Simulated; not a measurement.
Theory: DFT PBE, scalar-relativistic, plane waves, PAW. All cells share a 420 eV cutoff and Γ-centred k meshes spaced at most about 0.3 Å⁻¹ (about 0.25 or finer for metals, 2π included). Spin is collinear.

Each guess is relaxed in cell and atoms at zero pressure, on a coarse mesh first where it starts far from rest and then on a converged one. The steps can't lower the symmetry of the start, but it can rise. Energies are static (0 K, no zero-point motion).

Two unrelaxed guesses for LuPd2O2:

A.

```cif
data_structure
_symmetry_space_group_name_H-M 'P4/mmm'
_symmetry_Int_Tables_number 123
_cell_length_a 3.2819
_cell_length_b 3.2819
_cell_length_c 7.9084
_cell_angle_alpha 90.000
_cell_angle_beta 90.000
_cell_angle_gamma 90.000
_cell_volume 85.18
loop_
_atom_site_label
_atom_site_type_symbol
_atom_site_symmetry_multiplicity
_atom_site_Wyckoff_symbol
_atom_site_fract_x
_atom_site_fract_y
_atom_site_fract_z
_atom_site_occupancy
Lu1 Lu 1 b 0.00000 0.00000 0.50000 1
Pd1 Pd 2 h 0.50000 0.50000 0.18666 1
O1 O 1 c 0.50000 0.50000 0.00000 1
O2 O 1 d 0.50000 0.50000 0.50000 1
```

B.

```cif
data_structure
_symmetry_space_group_name_H-M 'Immm'
_symmetry_Int_Tables_number 71
_cell_length_a 3.8839
_cell_length_b 4.9323
_cell_length_c 7.5579
_cell_angle_alpha 90.000
_cell_angle_beta 90.000
_cell_angle_gamma 90.000
_cell_volume 144.78
loop_
_atom_site_label
_atom_site_type_symbol
_atom_site_symmetry_multiplicity
_atom_site_Wyckoff_symbol
_atom_site_fract_x
_atom_site_fract_y
_atom_site_fract_z
_atom_site_occupancy
Lu1 Lu 2 a 0.00000 0.00000 0.00000 1
Pd1 Pd 4 h 0.50000 0.73281 0.00000 1
O1 O 4 j 0.00000 0.50000 0.79815 1
```

Task: Do they relax into the same structure? If not, which is lower?

Result: No. A ends lower, by 86 meV/atom. A: P4/mmm at 17.0 Å³/atom → P4/mmm at 16.5 Å³/atom; B: Immm at 14.5 Å³/atom → Immm at 14.5 Å³/atom. Counting O atoms around Lu and Pd (those within 1.25 times the shortest such distance or 1.15 times the sum of covalent radii; a plus sign parts nearer from farther groups; the shortest distance is added where it is long for a bond), the end of A has Lu 4, Pd 1+1 and the end of B has Lu 4, Pd 4+2 from 2.5 Å. End of A. Conventional cell: a = 3.172 Å, c = 8.177 Å. Around Lu lie 4 O at 2.24 Å and 8 Pd at 3.15 Å; around Pd lie 1 O at 1.88 Å, 1 O at 2.21 Å and 4 Lu at 3.15 Å; around O on its first site lie 2 Pd at 2.21 Å and 4 Lu at 2.24 Å; 1 more site not described. End of B. Conventional cell: a = 3.186 Å, b = 5.681 Å, c = 7.994 Å. Lu has 4 O at 2.17 Å, 8 Pd at 3.04–3.17 Å and 2 Lu at 3.19 Å; Pd is surrounded by 4 O at 2.53 Å, 1 Pd at 2.81 Å, 2 O at 2.98 Å, 4 Lu at 3.04–3.17 Å and 2 Pd at 3.19 Å; around O lie 2 Lu at 2.17 Å and 4 Pd at 2.53 Å.

Ends held by symmetry can be saddle points. Neither end is the lowest form computed: that has space group P-3m1 (No. 164) and lies 0.39 eV/atom below the better end. Another magnetic order may lie lower. Some structure types and database cells were kept out of the candidates from the start, so a known form may be missing.
